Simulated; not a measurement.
**Mg on the B site (charge -1) in BAs: levels by LDA and G0W0**

Where do the states of Mg on the B site (charge -1) in BAs lie, and how far does G0W0 move them?

Method: LDA, HSE06 and G0W0 in a supercell, plane waves, PAW.

**1. Starting point**

The cell holds 32 atoms: 1 Mg, 15 B and 16 As. Cell: a = 8.274 Å, b = 8.274 Å, c = 8.274 Å, α = 109.5°, β = 109.5°, γ = 109.5°. It derives from BAs. Nearest the centre at fractional (0.000, 0.000, 0.000): Mg1 at 0.00 Å, As29 at 2.34 Å, As22 at 2.34 Å, As17 at 2.34 Å, As20 at 2.34 Å, B2 at 3.44 Å, B15 at 3.44 Å, B4 at 3.44 Å. The cell carries charge −1.

The structure was relaxed with LDA (ions only). The runs that relaxed it are not among those shown.

**2. The perfect supercell: LDA**

This step: DFT, LDA, plane waves, PAW; PAW set soft_1.

File input.yaml:

```yaml
crystal:
  lattice:
    - [-4.777, 4.777, -4.777]
    - [4.777, 4.777, 4.777]
    - [4.777, -4.777, -4.777]
  atoms:
    - { symbol: B, position: [0.0, 0.0, 0.0] }
    - { symbol: B, position: [0.25, 0.5, 0.25] }
    - { symbol: B, position: [0.5, 0.0, 0.5] }
    - { symbol: B, position: [0.75, 0.5, 0.75] }
    - { symbol: B, position: [0.75, 0.25, 0.0] }
    - { symbol: B, position: [0.0, 0.75, 0.25] }
    - { symbol: B, position: [0.25, 0.25, 0.5] }
    - { symbol: B, position: [0.5, 0.75, 0.75] }
    - { symbol: B, position: [0.5, 0.5, 0.0] }
    - { symbol: B, position: [0.75, 0.0, 0.25] }
    - { symbol: B, position: [0.0, 0.5, 0.5] }
    - { symbol: B, position: [0.25, 0.0, 0.75] }
    - { symbol: B, position: [0.25, 0.75, 0.0] }
    - { symbol: B, position: [0.5, 0.25, 0.25] }
    - { symbol: B, position: [0.75, 0.75, 0.5] }
    - { symbol: B, position: [0.0, 0.25, 0.75] }
    - { symbol: As, position: [0.0, 0.25, 0.0] }
    - { symbol: As, position: [0.25, 0.75, 0.25] }
    - { symbol: As, position: [0.5, 0.25, 0.5] }
    - { symbol: As, position: [0.75, 0.75, 0.75] }
    - { symbol: As, position: [0.75, 0.5, 0.0] }
    - { symbol: As, position: [0.0, 0.0, 0.25] }
    - { symbol: As, position: [0.25, 0.5, 0.5] }
    - { symbol: As, position: [0.5, 0.0, 0.75] }
    - { symbol: As, position: [0.5, 0.75, 0.0] }
    - { symbol: As, position: [0.75, 0.25, 0.25] }
    - { symbol: As, position: [0.0, 0.75, 0.5] }
    - { symbol: As, position: [0.25, 0.25, 0.75] }
    - { symbol: As, position: [0.25, 0.0, 0.0] }
    - { symbol: As, position: [0.5, 0.5, 0.25] }
    - { symbol: As, position: [0.75, 0.0, 0.5] }
    - { symbol: As, position: [0.0, 0.5, 0.75] }
kpoints:
  mp_grid: { grid: [2, 2, 2] }
hamiltonian:
  xc: lda
  pseudopotentials: { kind: paw, paw: { folder: soft_1 }, xc_functional: pbe }
scf:
  occupations: { method: fixed }
  n_extra_bands: 11
output:
  eigenvalues: true
```

The run is started by

```sh
$ dft run input.yaml --threads 4 --pin off --max-ram 17510MiB --backend cpu --events-out ev --progress --plain --runs-dir out
```

Numbers of over 12 decimals in the logs are rounded to 6 here.

The program printed:

```text
scf.n_extra_bands = 11 over 144 filled bands (N_el = 288.0): the run solves 155 bands
Engine: dft, aarch64-unknown-linux-gnu
Pseudopotentials: kind: paw
Pseudopotential: B, paw, valence charge 3, recommended cutoff 420 eV (normal), soft_1/B.paw
Pseudopotential: As, paw, valence charge 15, recommended cutoff 420 eV (normal), soft_1/As.paw
Functional definition: SPW92
  exchange = slater_x
  correlation = pw_c
[...]
E_smearing   = -0.000000  (= −TS)
  E_closure    = 0.000000  (closes the sum)
  Σ components = -78776.320697   (vs F -78776.320697, Δ=0.00e0)
--- Band table (eV) ---
  k-point 0: bands = [... 140 lower, 8.4536, 10.4155, 10.4155, 10.4155, 11.7547, 11.7547, 11.7547, 11.8453, ... 7 higher]
  k-point 1: bands = [... 140 lower, 8.1713, 8.1713, 9.9331, 9.9331, 12.4082, 12.4082, 13.1455, 13.1455, ... 7 higher]
  k-point 2: bands = [... 140 lower, 8.6002, 8.6002, 8.6002, 8.6002, 12.0270, 12.0270, 12.0270, 12.0270, ... 7 higher]
[key lines of the parts left out:]
SCF converged after 8 iterations
Free energy (F): -78776.320697 eV
Fermi energy:    10.415505 eV
```

The job ended after 3 s (4 threads of Arm Neoverse V2, shared host; peak memory 1.2 GiB; 11 s of CPU time).

This step gave:

| Property | Result |
| --- | --- |
| gap | 1.339 eV |
| valence top at | k = Γ |
| conduction bottom at | k = Γ |
| least direct gap | 1.339 eV |

In a supercell the zone is folded, so edges from different points of the primitive zone can meet at one k.

**3. The perfect supercell: G0W0**

G0W0 replaces the xc potential by the self-energy, built once from these orbitals. Only a window of levels is corrected, while the sums run over the empty bands that the input names. This step takes PAW set soft_1 files.

This step: G0W0 on LDA, plane waves, PAW; PAW set soft_1.

Edit input.yaml of step 2 so:

```diff
@@ -45,4 +45,6 @@
   occupations: { method: fixed }
-  n_extra_bands: 11
-output:
-  eigenvalues: true
+gw:
+  n_empty_bands: 460
+  ecut_chi: 85.0
+  qp_bands: [v5, c5]
+  screening: { model: contour_deformation }
```

The program printed:

```text
[...]
Crystal: 32 atoms, lattice volume = 436.039 Å³
Basis set: ecut = 420 eV, 8583 PW (Γ)
Bands: 176, of which v1, the nominal top of the filled ones, is band 144 counted from 1 (143 counted from 0)
Symmetry: 384 space group operations
[...]
k-points: 3 of 8
[...]
0   147     11.7547    -7.6697    -3.9107   -12.3043  0.8076    12.4827    12.4786  root
[...]
2   146     12.0270    -8.4682    -3.7646   -12.9664  0.8009    12.7649    12.7607  root
     2   147     12.0270    -8.4682    -3.7646   -12.9664  0.8009    12.7649    12.7607  root
     2   148     12.0270    -8.4682    -3.7646   -12.9664  0.8009    12.7649    12.7607  root
     2   149     12.0270    -8.4682    -3.7646   -12.9664  0.8009    12.7649    12.7607  root
[key lines of the parts left out:]
SCF converged after 8 iterations
Free energy (F): -78776.320697 eV
Fermi energy:    10.415504 eV
```

The job ended after 3.5 min (4 threads; peak memory 3.8 GiB; 13 min of CPU time).

This step gave:

```yaml
bands_summed: 604
rpa_eps_infinity_on_this_mesh_eigenvalues: 9.957, 9.957, 9.957
plane_waves_in_the_screening_matrix: 767
g0w0_gap_on_the_mesh: 1.810 eV
k_of_the_valence_top: 0, 0, 0
k_of_the_conduction_bottom: 0, 0, 0
starting_gap_on_the_mesh: 1.339 eV
least_direct_g0w0_gap_on_the_computed_points: 1.810 eV
```

The gap on the mesh goes from 1.34 eV to 1.81 eV, a correction of +0.47 eV, though a band edge has moved to another state.

**4. The perfect supercell: HSE06**

HSE06 mixes in a quarter of exact exchange at short range. Exchange couples all pairs of k points, which makes a full band path dear, so levels are read on the mesh and at chosen points.

This step: DFT, HSE06, plane waves, PAW; PAW set soft_1.

Edit input.yaml of step 3 so:

```diff
@@ -41,10 +41,8 @@
 hamiltonian:
-  xc: lda
-  pseudopotentials: { kind: paw, paw: { folder: soft_1 }, xc_functional: pbe }
+  xc: hse06
+  pseudopotentials: { kind: paw, paw: { folder: soft_1 } }
 scf:
   occupations: { method: fixed }
-gw:
-  n_empty_bands: 460
-  ecut_chi: 85.0
-  qp_bands: [v5, c5]
-  screening: { model: contour_deformation }
+  n_extra_bands: 7
+output:
+  eigenvalues: true
```

The program printed:

```text
[...]
davidson cushion auto → on  (no smearing: the cushion is to keep the highest requested band from converging to the state above it; pin scf.eigensolver.cushion to override)
Crystal: 32 atoms, lattice volume = 436.039 Å³
Basis set: ecut = 420 eV, 8583 PW (Γ)
Bands: 151, of which v1, the nominal top of the filled ones, is band 144 counted from 1 (143 counted from 0)
Symmetry: 384 space group operations
[...]
k-points: 3 of 8
[...]
Free energy (F): -80215.959768 eV
Frozen-core exchange: fock
[...]
Internal energy: -80215.959768 eV  (E = F + TS)
E sigma→0 (E₀):  -80215.959768 eV
Fermi energy:    10.314273 eV
[...]
--- Band table (eV) ---
  k-point 0: bands = [... 140 lower, 8.1721, 10.3143, 10.3143, 10.3143, 12.3835, 12.3835, 12.3835, 12.4542, ... 3 higher]
  k-point 1: bands = [... 140 lower, 7.9135, 7.9135, 9.7905, 9.7905, 13.0699, 13.0699, 13.8606, 13.8606, ... 3 higher]
  k-point 2: bands = [... 140 lower, 8.3261, 8.3261, 8.3261, 8.3261, 12.6671, 12.6671, 12.6671, 12.6671, ... 3 higher]
```

Wall time 73 s (4 threads); peak memory 3.5 GiB; 4.5 min of CPU time.

Numbers from this step:

| Quantity | Value |
| --- | --- |
| gap | 2.069 eV |
| valence top at | k = Γ |
| conduction bottom at | k = Γ |
| least direct gap | 2.069 eV |

The gap stands +0.73 eV against LDA.

**5. Is the closed shell lowest? The triplet at this geometry**

This step: DFT, LDA, plane waves, PAW; PAW set soft_1.

File input.yaml:

```yaml
crystal:
  lattice:
    - [-4.777, 4.777, -4.777]
    - [4.777, 4.777, 4.777]
    - [4.777, -4.777, -4.777]
  atoms:
    - { symbol: Mg, position: [0.0, 0.0, 0.0] }
    - { symbol: B, position: [0.2528055421, 0.5096253442, 0.2528055421] }
    - { symbol: B, position: [0.5, 0.0, 0.5] }
    - { symbol: B, position: [0.7431801979, 0.4903746558, 0.7431801979] }
    - { symbol: B, position: [0.7471944579, 0.2568198021, 0.0] }
    - { symbol: B, position: [0.0, 0.7471944579, 0.2568198021] }
    - { symbol: B, position: [0.2528055421, 0.2528055421, 0.5096253442] }
    - { symbol: B, position: [0.4903746558, 0.7431801979, 0.7431801979] }
    - { symbol: B, position: [0.5, 0.5, 0.0] }
    - { symbol: B, position: [0.7471944579, 0.0, 0.2568198021] }
    - { symbol: B, position: [0.0, 0.5, 0.5] }
    - { symbol: B, position: [0.2568198021, 0.0, 0.7471944579] }
    - { symbol: B, position: [0.2568198021, 0.7471944579, 0.0] }
    - { symbol: B, position: [0.5096253442, 0.2528055421, 0.2528055421] }
    - { symbol: B, position: [0.7431801979, 0.7431801979, 0.4903746558] }
    - { symbol: B, position: [0.0, 0.2568198021, 0.7471944579] }
    - { symbol: As, position: [0.0, 0.2826136872, 0.0] }
    - { symbol: As, position: [0.2534839349, 0.755880273, 0.2534839349] }
    - { symbol: As, position: [0.4976036619, 0.244119727, 0.4976036619] }
    - { symbol: As, position: [0.7173863128, 0.7173863128, 0.7173863128] }
    - { symbol: As, position: [0.7465160651, 0.5023963381, 0.0] }
    - { symbol: As, position: [0.0, 0.0, 0.2826136872] }
    - { symbol: As, position: [0.244119727, 0.4976036619, 0.4976036619] }
    - { symbol: As, position: [0.5023963381, 0.0, 0.7465160651] }
    - { symbol: As, position: [0.5023963381, 0.7465160651, 0.0] }
    - { symbol: As, position: [0.755880273, 0.2534839349, 0.2534839349] }
    - { symbol: As, position: [0.0, 0.7465160651, 0.5023963381] }
    - { symbol: As, position: [0.2534839349, 0.2534839349, 0.755880273] }
    - { symbol: As, position: [0.2826136872, 0.0, 0.0] }
    - { symbol: As, position: [0.4976036619, 0.4976036619, 0.244119727] }
    - { symbol: As, position: [0.7465160651, 0.0, 0.5023963381] }
    - { symbol: As, position: [0.0, 0.5023963381, 0.7465160651] }
total_charge: -1
kpoints:
  mp_grid: { grid: [2, 2, 2] }
hamiltonian:
  xc: lda
  pseudopotentials: { kind: paw, paw: { folder: soft_1 }, xc_functional: pbe }
scf:
  occupations: { method: fermi_dirac, width: 0.01 }
  n_extra_bands: 14
output:
  eigenvalues: true
magnetization:
  spin_polarized: true
  initial_magnetization: 2.0
  spin_locking: { lock_magnetization: hard }
```

The program printed:

```text
Warning: the band count 163 (scf.n_extra_bands) hosts the net moment |M| = 2.0000 μB (N_el = 296) but caps the reachable moment at 2·n_bands − N_el = 30.0000 μB, below the 181 bands that the automatic rule leaves for it — a moment growing past the seed, or the majority channel's smearing tail, pins there with fewer empty majority states than that count leaves; raise or omit scf.n_extra_bands unless the cap is intended
[...]
k-point 0 ↑: bands = [... 144 lower, 9.3648, 10.8213, 10.8213, 10.8213, 11.8208, 11.8208, 11.8208, 11.9911, ... 11 higher]
  k-point 1 ↑: bands = [... 144 lower, 9.2280, 9.7345, 9.9604, 10.5189, 12.3535, 12.7269, 13.0430, 13.2988, ... 11 higher]
  k-point 2 ↑: bands = [... 144 lower, 8.7219, 9.7699, 9.7699, 9.7699, 11.9706, 11.9706, 12.3005, 12.4136, ... 11 higher]
  k-point 2 ↓: bands = [... 144 lower, 8.7907, 9.8711, 9.8711, 9.8711, 12.0433, 12.0433, 12.3741, 12.4831, ... 11 higher]
[key lines of the parts left out:]
SCF converged after 10 iterations
Magnetization: 2.0000 μB (149.0000 up, 147.0000 down)
Free energy (F): -80514.100961 eV
Fermi energy:    11.413366 (↑ 12.234913, ↓ 10.591818) eV
```

The job ended after 8.8 s (4 threads; peak memory 1.6 GiB).

**6. The defect cell: LDA**

Edit input.yaml of step 5 so:

```diff
@@ -45,9 +45,17 @@
 scf:
-  occupations: { method: fermi_dirac, width: 0.01 }
-  n_extra_bands: 14
+  occupations: { method: fixed }
+  n_extra_bands: 11
 output:
   eigenvalues: true
-magnetization:
-  spin_polarized: true
-  initial_magnetization: 2.0
-  spin_locking: { lock_magnetization: hard }
+  band_densities:
+    - { bands: [v5, v5] }
+    - { bands: [v4, v4] }
+    - { bands: [v3, v3] }
+    - { bands: [v2, v2] }
+    - { bands: [v1, v1] }
+    - { bands: [c1, c1] }
+    - { bands: [c2, c2] }
+    - { bands: [c3, c3] }
+    - { bands: [c4, c4] }
+    - { bands: [c5, c5] }
+  volumetric_format: npy
```

The program printed:

```text
[...]
Crystal: 32 atoms, lattice volume = 436.039 Å³
Basis set: ecut = 420 eV, 8583 PW (Γ)
Bands: 159, of which v1, the nominal top of the filled ones, is band 148 counted from 1 (147 counted from 0)
Symmetry: 24 space group operations
[...]
k-points: 3 of 8
[...]
SCF iter   1: F=—  HF=-80527.245921 eV  |F-HF|=—  |Δ(HF+E_count)|=         —  Δρ=7.82e-2  dr2=3.60e1  ethr=3.10e-3  ⟨swp⟩=4.7  Hψ=1532  notcnv=0  defer=15
[...]
SCF iter  10: F=-80515.331114 eV  HF=-80515.331114 eV  |F-HF|=2.28e-9  |Δ(HF+E_count)|=   4.23e-8  Δρ=1.43e-6  dr2=1.03e-8  ethr=2.46e-11  ⟨swp⟩=3.3  Hψ=1316  notcnv=0
SCF 1 converged in 10 iterations: F = -80515.331114 eV  dr2 = 1.03e-8
[...]
SCF converged after 10 iterations
Free energy (F): -80515.331114 eV
[...]
Internal energy: -80515.331114 eV  (E = F + TS)
E sigma→0 (E₀):  -80515.331114 eV
Fermi energy:    10.923737 eV
[...]
--- Band table (eV) ---
  k-point 0: bands = [... 144 lower, 9.4562, 10.9237, 10.9237, 10.9237, 11.8600, 11.8600, 11.8600, 12.0278, ... 7 higher]
  k-point 1: bands = [... 144 lower, 9.3830, 9.8817, 10.0008, 10.6324, 12.3810, 12.7828, 13.0830, 13.3360, ... 7 higher]
  k-point 2: bands = [... 144 lower, 8.7750, 9.9183, 9.9183, 9.9183, 12.0056, 12.0056, 12.3499, 12.4568, ... 7 higher]
--- Band densities, each state counted as filled ---
  window                                       electrons  max residual (eV)  cut levels
  bands: [v5, v5]                               2.000000             2.8e-6           2
  bands: [v4, v4]                               2.000000             2.8e-6           2
  bands: [v3, v3]                               2.000000             3.9e-6           2
  bands: [v2, v2]                               2.000000             3.9e-6           2
  bands: [v1, v1]                               2.000000             3.9e-6           2
  bands: [c1, c1]                               2.000000             1.9e-6           2
  bands: [c2, c2]                               2.000000             1.4e-6           2
  bands: [c3, c3]                               2.000000             1.4e-6           1
  bands: [c4, c4]                               2.000000             3.9e-6           2
  bands: [c5, c5]                               2.000000             3.9e-6           2
```

Wall time 15 s (4 threads); peak memory 1.6 GiB.

In the SCF lines HF is the Harris–Foulkes energy and dr2 the Hartree energy of the density residual, in eV; the loop may stop once dr2 is under the threshold and the program's other checks hold. Hψ counts applications of the Hamiltonian.

Numbers from this step:

```yaml
highest_filled_to_lowest_empty_level: 0.9363 eV
highest_filled_level_at: k = Γ
lowest_empty_level_at: k = Γ
least_direct_gap: 0.9363 eV
```

Levels on the run's own zero; densities are means over the k mesh. Frontier bands, by row:

```
band  lowest (eV)  highest (eV)  share of its density within 3 A of the centre  share of the cell's volume  participation ratio
  v5        8.775         9.456                                         0.3217                      0.2599               0.4846
  v4        8.775         9.456                                         0.4404                      0.2599               0.2835
  v3        9.882         10.92                                         0.4426                      0.2599               0.2617
  v2        9.918         10.92                                         0.1913                      0.2599                0.484
  v1        9.918         10.92                                         0.3501                      0.2599               0.3512
  c1        11.86         12.38                                         0.1576                      0.2599               0.8035
  c2        11.86         12.78                                          0.314                      0.2599               0.8063
  c3        11.86         13.08                                         0.2147                      0.2599               0.6459
  c4        12.03         13.34                                         0.2083                      0.2599               0.6542
  c5        12.03         13.44                                         0.2076                      0.2599               0.7428
```

Band density in the ac plane at fractional y = 0.000, through the centre, with atoms of Mg and B and As within 0.45 Å of it.

Values in units of 1e-2 Å⁻³, 12 rows by 16 columns, each cell a mean:
```
1.0 1.6 2.2 1.3 0.7 1.6 1.0 0.2 0.2 0.2 0.1 0.0 0.2 0.8 1.1 1.0
0.9 0.7 0.7 1.0 1.3 0.6 0.3 0.4 0.5 0.5 0.2 0.0 0.2 0.7 1.1 1.0
0.1 0.1 0.4 1.4 1.2 1.5 1.6 0.8 0.2 0.6 0.3 0.0 0.1 0.2 0.3 0.2
0.1 0.1 0.3 0.5 1.8 2.2 1.5 0.5 0.5 0.7 0.2 0.0 0.1 0.1 0.0 0.0
0.2 0.1 0.1 0.1 0.4 0.4 0.3 0.7 1.1 0.5 0.3 0.5 0.6 0.5 0.3 0.2
0.1 0.1 0.0 0.0 0.0 0.1 0.4 1.1 1.1 1.1 1.0 0.5 0.2 0.6 0.3 0.2
0.7 0.6 0.2 0.0 0.0 0.1 0.4 0.8 1.0 0.8 0.5 0.7 1.0 0.7 0.2 0.4
1.7 1.3 0.4 0.1 0.0 0.1 0.2 0.3 0.2 0.2 0.7 2.1 1.9 0.4 0.7 1.7
0.1 0.8 0.4 0.1 0.0 0.0 0.0 0.0 0.0 0.1 0.8 2.2 1.3 1.0 1.4 0.6
2.2 1.6 0.6 0.2 0.1 0.1 0.1 0.1 0.0 0.0 0.2 0.5 1.2 0.9 1.0 1.6
2.0 1.5 1.3 1.0 0.6 0.7 0.8 0.3 0.1 0.1 0.1 0.2 0.2 0.3 1.2 2.1
1.2 1.2 2.4 2.0 0.4 0.8 1.8 0.5 0.1 0.1 0.1 0.1 0.1 0.5 1.1 1.1
```
Columns run along a (8.3 Å), rows up along c (8.3 Å). Atoms in or near the plane, at fractional coordinates: Mg at (0.00, 0.00), B at (0.50, 0.50), B at (0.75, 0.26), B at (0.26, 0.75), As at (0.00, 0.28), As at (0.50, 0.75), As at (0.28, 0.00), As at (0.75, 0.50).

Band density in the ac plane at fractional y = 0.000, through the centre, with atoms of Mg and B and As within 0.45 Å of it.

Ten even steps from '_' (-0.012 Å⁻³) to '@' (0.086 Å⁻³), each cell a mean:
```
--::==##@@--..::==--::......................::
..::--++++--::----::....................::....
..::::--::..::::::....................::::::..
............::::........................::....
..........::::................................
..........::....::::..__......................
..............::::::..........................
................::::..........................
........................::::::................
........................::--::................
........................--::::................
..................::::::..........__..........
::::::............::--::....................::
====::..........::::::::......::::::......::--
==--::............::..........::::::....::--==
..::............................::....::::--::
__----::............................::::::::..
++##==::..........................::::....----
@@##==::................................::++@@
##==::::::::::..........................--++##
--::::::====--..::::::..................::--==
....::==####--::--==::..................::::::
::..--##@@++__..====::......................--
```
Columns run along a (8.3 Å), rows up along c (8.3 Å). Atoms in or near the plane, at fractional coordinates: Mg at (0.00, 0.00), B at (0.50, 0.50), B at (0.75, 0.26), B at (0.26, 0.75), As at (0.00, 0.28), As at (0.50, 0.75), As at (0.28, 0.00), As at (0.75, 0.50).

The triplet lies +1.23 eV from this closed shell.

[end of part 1 of 2]

[Paths, hosts, dates, memory and timing lines, banners, echoed tables and standing remarks are left out of the program output.]

[Logs are printed without paths, hosts, clocks, repeated set-up lines and the standing remarks that a program may print on its own settings, such as how far it seeks lower states.]

[Runs of the session that timed out or met a known fault of the program may be left out.]

[Cells called generated may have been cut or substituted from an entry of the Crystallography Open Database or the Materials Project.]

[Hosts, paths, dates, database ids (printed as entryN), source tags and the programs' standing remarks are cut or masked in the printed files.]
